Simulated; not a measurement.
**216-atom supercell of zincblende BN**

Wanted: energy, pressure and frontier levels of the defect-free cell (PBEsol, HSE06 and r²SCAN).

Method: density functional theory, PAW datasets, plane waves.

## (1) Starting point

216 atoms (108 B, 108 N); a = 10.817 Å, b = 10.817 Å, c = 10.817 Å, α = 90.00°, β = 90.00°, γ = 90.00°.

The runs, in order: (2) PBEsol single point at the Γ point alone, on 1 × NVIDIA GB300 Max-Q with 8 threads of Arm Neoverse-V2; (3) HSE06 single point at the Γ point alone, on 1 × NVIDIA GB300 Max-Q with 8 threads of Arm Neoverse-V2; (4) r²SCAN single point at the Γ point alone, on 1 × NVIDIA GB300 Max-Q with 8 threads of Arm Neoverse-V2.

## (2) PBEsol on the given atoms

File in.yaml:

```yaml
crystal:
  lattice:
    - [10.817386, 0.000000, 0.000000]
    - [0.000000, 10.817386, 0.000000]
    - [0.000000, 0.000000, 10.817386]
  atoms:
    - { symbol: B, position: [0.000000, 0.000000, 0.000000] }
    - { symbol: B, position: [0.000000, 0.000000, 0.333333] }
    - { symbol: B, position: [0.000000, 0.000000, 0.666667] }
    - { symbol: B, position: [0.000000, 0.333333, 0.000000] }
    - { symbol: B, position: [0.000000, 0.333333, 0.333333] }
    - { symbol: B, position: [0.000000, 0.333333, 0.666667] }
    - { symbol: B, position: [0.000000, 0.666667, 0.000000] }
    - { symbol: B, position: [0.000000, 0.666667, 0.333333] }
    - { symbol: B, position: [0.000000, 0.666667, 0.666667] }
    - { symbol: B, position: [0.333333, 0.000000, 0.000000] }
    - { symbol: B, position: [0.333333, 0.000000, 0.333333] }
    - { symbol: B, position: [0.333333, 0.000000, 0.666667] }
    - { symbol: B, position: [0.333333, 0.333333, 0.000000] }
    - { symbol: B, position: [0.333333, 0.333333, 0.333333] }
    - { symbol: B, position: [0.333333, 0.333333, 0.666667] }
    - { symbol: B, position: [0.333333, 0.666667, 0.000000] }
    - { symbol: B, position: [0.333333, 0.666667, 0.333333] }
    - { symbol: B, position: [0.333333, 0.666667, 0.666667] }
    - { symbol: B, position: [0.666667, 0.000000, 0.000000] }
    - { symbol: B, position: [0.666667, 0.000000, 0.333333] }
    - { symbol: B, position: [0.666667, 0.000000, 0.666667] }
    - { symbol: B, position: [0.666667, 0.333333, 0.000000] }
    - { symbol: B, position: [0.666667, 0.333333, 0.333333] }
    - { symbol: B, position: [0.666667, 0.333333, 0.666667] }
    - { symbol: B, position: [0.666667, 0.666667, 0.000000] }
    - { symbol: B, position: [0.666667, 0.666667, 0.333333] }
    - { symbol: B, position: [0.666667, 0.666667, 0.666667] }
    - { symbol: B, position: [0.166667, 0.166667, 0.000000] }
    - { symbol: B, position: [0.166667, 0.166667, 0.333333] }
    - { symbol: B, position: [0.166667, 0.166667, 0.666667] }
    - { symbol: B, position: [0.166667, 0.500000, 0.000000] }
    - { symbol: B, position: [0.166667, 0.500000, 0.333333] }
    - { symbol: B, position: [0.166667, 0.500000, 0.666667] }
    - { symbol: B, position: [0.166667, 0.833333, 0.000000] }
    - { symbol: B, position: [0.166667, 0.833333, 0.333333] }
    - { symbol: B, position: [0.166667, 0.833333, 0.666667] }
    - { symbol: B, position: [0.500000, 0.166667, 0.000000] }
    - { symbol: B, position: [0.500000, 0.166667, 0.333333] }
    - { symbol: B, position: [0.500000, 0.166667, 0.666667] }
    - { symbol: B, position: [0.500000, 0.500000, 0.000000] }
    - { symbol: B, position: [0.500000, 0.500000, 0.333333] }
    - { symbol: B, position: [0.500000, 0.500000, 0.666667] }
    - { symbol: B, position: [0.500000, 0.833333, 0.000000] }
    - { symbol: B, position: [0.500000, 0.833333, 0.333333] }
    - { symbol: B, position: [0.500000, 0.833333, 0.666667] }
    - { symbol: B, position: [0.833333, 0.166667, 0.000000] }
    - { symbol: B, position: [0.833333, 0.166667, 0.333333] }
    - { symbol: B, position: [0.833333, 0.166667, 0.666667] }
    - { symbol: B, position: [0.833333, 0.500000, 0.000000] }
    - { symbol: B, position: [0.833333, 0.500000, 0.333333] }
    - { symbol: B, position: [0.833333, 0.500000, 0.666667] }
    - { symbol: B, position: [0.833333, 0.833333, 0.000000] }
    - { symbol: B, position: [0.833333, 0.833333, 0.333333] }
    - { symbol: B, position: [0.833333, 0.833333, 0.666667] }
    - { symbol: B, position: [0.166667, 0.000000, 0.166667] }
    - { symbol: B, position: [0.166667, 0.000000, 0.500000] }
    - { symbol: B, position: [0.166667, 0.000000, 0.833333] }
    - { symbol: B, position: [0.166667, 0.333333, 0.166667] }
    - { symbol: B, position: [0.166667, 0.333333, 0.500000] }
    - { symbol: B, position: [0.166667, 0.333333, 0.833333] }
    - { symbol: B, position: [0.166667, 0.666667, 0.166667] }
    - { symbol: B, position: [0.166667, 0.666667, 0.500000] }
    - { symbol: B, position: [0.166667, 0.666667, 0.833333] }
    - { symbol: B, position: [0.500000, 0.000000, 0.166667] }
    - { symbol: B, position: [0.500000, 0.000000, 0.500000] }
    - { symbol: B, position: [0.500000, 0.000000, 0.833333] }
    - { symbol: B, position: [0.500000, 0.333333, 0.166667] }
    - { symbol: B, position: [0.500000, 0.333333, 0.500000] }
    - { symbol: B, position: [0.500000, 0.333333, 0.833333] }
    - { symbol: B, position: [0.500000, 0.666667, 0.166667] }
    - { symbol: B, position: [0.500000, 0.666667, 0.500000] }
    - { symbol: B, position: [0.500000, 0.666667, 0.833333] }
    - { symbol: B, position: [0.833333, 0.000000, 0.166667] }
    - { symbol: B, position: [0.833333, 0.000000, 0.500000] }
    - { symbol: B, position: [0.833333, 0.000000, 0.833333] }
    - { symbol: B, position: [0.833333, 0.333333, 0.166667] }
    - { symbol: B, position: [0.833333, 0.333333, 0.500000] }
    - { symbol: B, position: [0.833333, 0.333333, 0.833333] }
    - { symbol: B, position: [0.833333, 0.666667, 0.166667] }
    - { symbol: B, position: [0.833333, 0.666667, 0.500000] }
    - { symbol: B, position: [0.833333, 0.666667, 0.833333] }
    - { symbol: B, position: [0.000000, 0.166667, 0.166667] }
    - { symbol: B, position: [0.000000, 0.166667, 0.500000] }
    - { symbol: B, position: [0.000000, 0.166667, 0.833333] }
    - { symbol: B, position: [0.000000, 0.500000, 0.166667] }
    - { symbol: B, position: [0.000000, 0.500000, 0.500000] }
    - { symbol: B, position: [0.000000, 0.500000, 0.833333] }
    - { symbol: B, position: [0.000000, 0.833333, 0.166667] }
    - { symbol: B, position: [0.000000, 0.833333, 0.500000] }
    - { symbol: B, position: [0.000000, 0.833333, 0.833333] }
    - { symbol: B, position: [0.333333, 0.166667, 0.166667] }
    - { symbol: B, position: [0.333333, 0.166667, 0.500000] }
    - { symbol: B, position: [0.333333, 0.166667, 0.833333] }
    - { symbol: B, position: [0.333333, 0.500000, 0.166667] }
    - { symbol: B, position: [0.333333, 0.500000, 0.500000] }
    - { symbol: B, position: [0.333333, 0.500000, 0.833333] }
    - { symbol: B, position: [0.333333, 0.833333, 0.166667] }
    - { symbol: B, position: [0.333333, 0.833333, 0.500000] }
    - { symbol: B, position: [0.333333, 0.833333, 0.833333] }
    - { symbol: B, position: [0.666667, 0.166667, 0.166667] }
    - { symbol: B, position: [0.666667, 0.166667, 0.500000] }
    - { symbol: B, position: [0.666667, 0.166667, 0.833333] }
    - { symbol: B, position: [0.666667, 0.500000, 0.166667] }
    - { symbol: B, position: [0.666667, 0.500000, 0.500000] }
    - { symbol: B, position: [0.666667, 0.500000, 0.833333] }
    - { symbol: B, position: [0.666667, 0.833333, 0.166667] }
    - { symbol: B, position: [0.666667, 0.833333, 0.500000] }
    - { symbol: B, position: [0.666667, 0.833333, 0.833333] }
    - { symbol: N, position: [0.083333, 0.083333, 0.083333] }
    - { symbol: N, position: [0.083333, 0.083333, 0.416667] }
    - { symbol: N, position: [0.083333, 0.083333, 0.750000] }
    - { symbol: N, position: [0.083333, 0.416667, 0.083333] }
    - { symbol: N, position: [0.083333, 0.416667, 0.416667] }
    - { symbol: N, position: [0.083333, 0.416667, 0.750000] }
    - { symbol: N, position: [0.083333, 0.750000, 0.083333] }
    - { symbol: N, position: [0.083333, 0.750000, 0.416667] }
    - { symbol: N, position: [0.083333, 0.750000, 0.750000] }
    - { symbol: N, position: [0.416667, 0.083333, 0.083333] }
    - { symbol: N, position: [0.416667, 0.083333, 0.416667] }
    - { symbol: N, position: [0.416667, 0.083333, 0.750000] }
    - { symbol: N, position: [0.416667, 0.416667, 0.083333] }
    - { symbol: N, position: [0.416667, 0.416667, 0.416667] }
    - { symbol: N, position: [0.416667, 0.416667, 0.750000] }
    - { symbol: N, position: [0.416667, 0.750000, 0.083333] }
    - { symbol: N, position: [0.416667, 0.750000, 0.416667] }
    - { symbol: N, position: [0.416667, 0.750000, 0.750000] }
    - { symbol: N, position: [0.750000, 0.083333, 0.083333] }
    - { symbol: N, position: [0.750000, 0.083333, 0.416667] }
    - { symbol: N, position: [0.750000, 0.083333, 0.750000] }
    - { symbol: N, position: [0.750000, 0.416667, 0.083333] }
    - { symbol: N, position: [0.750000, 0.416667, 0.416667] }
    - { symbol: N, position: [0.750000, 0.416667, 0.750000] }
    - { symbol: N, position: [0.750000, 0.750000, 0.083333] }
    - { symbol: N, position: [0.750000, 0.750000, 0.416667] }
    - { symbol: N, position: [0.750000, 0.750000, 0.750000] }
    - { symbol: N, position: [0.250000, 0.250000, 0.083333] }
    - { symbol: N, position: [0.250000, 0.250000, 0.416667] }
    - { symbol: N, position: [0.250000, 0.250000, 0.750000] }
    - { symbol: N, position: [0.250000, 0.583333, 0.083333] }
    - { symbol: N, position: [0.250000, 0.583333, 0.416667] }
    - { symbol: N, position: [0.250000, 0.583333, 0.750000] }
    - { symbol: N, position: [0.250000, 0.916667, 0.083333] }
    - { symbol: N, position: [0.250000, 0.916667, 0.416667] }
    - { symbol: N, position: [0.250000, 0.916667, 0.750000] }
    - { symbol: N, position: [0.583333, 0.250000, 0.083333] }
    - { symbol: N, position: [0.583333, 0.250000, 0.416667] }
    - { symbol: N, position: [0.583333, 0.250000, 0.750000] }
    - { symbol: N, position: [0.583333, 0.583333, 0.083333] }
    - { symbol: N, position: [0.583333, 0.583333, 0.416667] }
    - { symbol: N, position: [0.583333, 0.583333, 0.750000] }
    - { symbol: N, position: [0.583333, 0.916667, 0.083333] }
    - { symbol: N, position: [0.583333, 0.916667, 0.416667] }
    - { symbol: N, position: [0.583333, 0.916667, 0.750000] }
    - { symbol: N, position: [0.916667, 0.250000, 0.083333] }
    - { symbol: N, position: [0.916667, 0.250000, 0.416667] }
    - { symbol: N, position: [0.916667, 0.250000, 0.750000] }
    - { symbol: N, position: [0.916667, 0.583333, 0.083333] }
    - { symbol: N, position: [0.916667, 0.583333, 0.416667] }
    - { symbol: N, position: [0.916667, 0.583333, 0.750000] }
    - { symbol: N, position: [0.916667, 0.916667, 0.083333] }
    - { symbol: N, position: [0.916667, 0.916667, 0.416667] }
    - { symbol: N, position: [0.916667, 0.916667, 0.750000] }
    - { symbol: N, position: [0.250000, 0.083333, 0.250000] }
    - { symbol: N, position: [0.250000, 0.083333, 0.583333] }
    - { symbol: N, position: [0.250000, 0.083333, 0.916667] }
    - { symbol: N, position: [0.250000, 0.416667, 0.250000] }
    - { symbol: N, position: [0.250000, 0.416667, 0.583333] }
    - { symbol: N, position: [0.250000, 0.416667, 0.916667] }
    - { symbol: N, position: [0.250000, 0.750000, 0.250000] }
    - { symbol: N, position: [0.250000, 0.750000, 0.583333] }
    - { symbol: N, position: [0.250000, 0.750000, 0.916667] }
    - { symbol: N, position: [0.583333, 0.083333, 0.250000] }
    - { symbol: N, position: [0.583333, 0.083333, 0.583333] }
    - { symbol: N, position: [0.583333, 0.083333, 0.916667] }
    - { symbol: N, position: [0.583333, 0.416667, 0.250000] }
    - { symbol: N, position: [0.583333, 0.416667, 0.583333] }
    - { symbol: N, position: [0.583333, 0.416667, 0.916667] }
    - { symbol: N, position: [0.583333, 0.750000, 0.250000] }
    - { symbol: N, position: [0.583333, 0.750000, 0.583333] }
    - { symbol: N, position: [0.583333, 0.750000, 0.916667] }
    - { symbol: N, position: [0.916667, 0.083333, 0.250000] }
    - { symbol: N, position: [0.916667, 0.083333, 0.583333] }
    - { symbol: N, position: [0.916667, 0.083333, 0.916667] }
    - { symbol: N, position: [0.916667, 0.416667, 0.250000] }
    - { symbol: N, position: [0.916667, 0.416667, 0.583333] }
    - { symbol: N, position: [0.916667, 0.416667, 0.916667] }
    - { symbol: N, position: [0.916667, 0.750000, 0.250000] }
    - { symbol: N, position: [0.916667, 0.750000, 0.583333] }
    - { symbol: N, position: [0.916667, 0.750000, 0.916667] }
    - { symbol: N, position: [0.083333, 0.250000, 0.250000] }
    - { symbol: N, position: [0.083333, 0.250000, 0.583333] }
    - { symbol: N, position: [0.083333, 0.250000, 0.916667] }
    - { symbol: N, position: [0.083333, 0.583333, 0.250000] }
    - { symbol: N, position: [0.083333, 0.583333, 0.583333] }
    - { symbol: N, position: [0.083333, 0.583333, 0.916667] }
    - { symbol: N, position: [0.083333, 0.916667, 0.250000] }
    - { symbol: N, position: [0.083333, 0.916667, 0.583333] }
    - { symbol: N, position: [0.083333, 0.916667, 0.916667] }
    - { symbol: N, position: [0.416667, 0.250000, 0.250000] }
    - { symbol: N, position: [0.416667, 0.250000, 0.583333] }
    - { symbol: N, position: [0.416667, 0.250000, 0.916667] }
    - { symbol: N, position: [0.416667, 0.583333, 0.250000] }
    - { symbol: N, position: [0.416667, 0.583333, 0.583333] }
    - { symbol: N, position: [0.416667, 0.583333, 0.916667] }
    - { symbol: N, position: [0.416667, 0.916667, 0.250000] }
    - { symbol: N, position: [0.416667, 0.916667, 0.583333] }
    - { symbol: N, position: [0.416667, 0.916667, 0.916667] }
    - { symbol: N, position: [0.750000, 0.250000, 0.250000] }
    - { symbol: N, position: [0.750000, 0.250000, 0.583333] }
    - { symbol: N, position: [0.750000, 0.250000, 0.916667] }
    - { symbol: N, position: [0.750000, 0.583333, 0.250000] }
    - { symbol: N, position: [0.750000, 0.583333, 0.583333] }
    - { symbol: N, position: [0.750000, 0.583333, 0.916667] }
    - { symbol: N, position: [0.750000, 0.916667, 0.250000] }
    - { symbol: N, position: [0.750000, 0.916667, 0.583333] }
    - { symbol: N, position: [0.750000, 0.916667, 0.916667] }
kpoints:
  mp_grid: { grid: [1, 1, 1] }
hamiltonian:
  xc: pbesol
scf:
  occupations: { method: fermi_dirac, width: 0.01 }
output:
  forces: true
  eigenvalues: true
  stress: true
  populations: true
  eigenstates: { kpoints: [[0, 0, 0]], e_range: [-6.0, 6.0], localisation: true }
```

Run with:

```sh
> dft run in.yaml --threads 8 --pin off --max-ram 118750MiB --runs-dir r --events-out ev --progress --plain --backend cuda --devices 0,
```

## (3) Single point with HSE06

Changes to in.yaml since step 2:

```diff
@@ -225,3 +225,3 @@
 hamiltonian:
-  xc: pbesol
+  xc: hse06
 scf:
@@ -231,3 +231,2 @@
   eigenvalues: true
-  stress: true
   populations: true
```

## (4) r²SCAN on the same atoms

Changes to in.yaml since step 3:

```diff
@@ -225,3 +225,3 @@
 hamiltonian:
-  xc: hse06
+  xc: r2scan
 scf:
```

Before running it: what results should come out? Wanted: for each run, top filled to lowest empty; energy; pressure.

As calculated:

```
 level         time  top filled to lowest empty (eV)  energy (eV/atom)  pressure (GPa)
PBEsol  4.8 s (GPU)                             4.29         -266.9157            0.07
 HSE06   75 s (GPU)                             5.80         -271.2250               -
r²SCAN  5.9 s (GPU)                             5.00         -272.0008               -
```

**Reading.** At the same k points, PBEsol gives a spacing 1.51 eV smaller and r²SCAN gives a spacing 0.80 eV smaller than the 5.80 eV of HSE06. A measured gap of B108N108 is 6.4 eV (indirect; 300 K; a printed reference work, monograph); the PBEsol 4.29 eV misses it by -32.9 %. Other levels miss it by -9 % (HSE06), -22 % (r²SCAN). The calculated gaps hold no lattice vibrations or excitons. The price of HSE06 is about 16 times the time of PBEsol here. With one k point the spacing samples only the states that fold onto it, so it can exceed the gap over the zone.

**Sources of the measured values.**

From a printed reference work, monograph, for a bulk crystal of B108N108 at 300 K: band gap 6.4 eV (indirect).
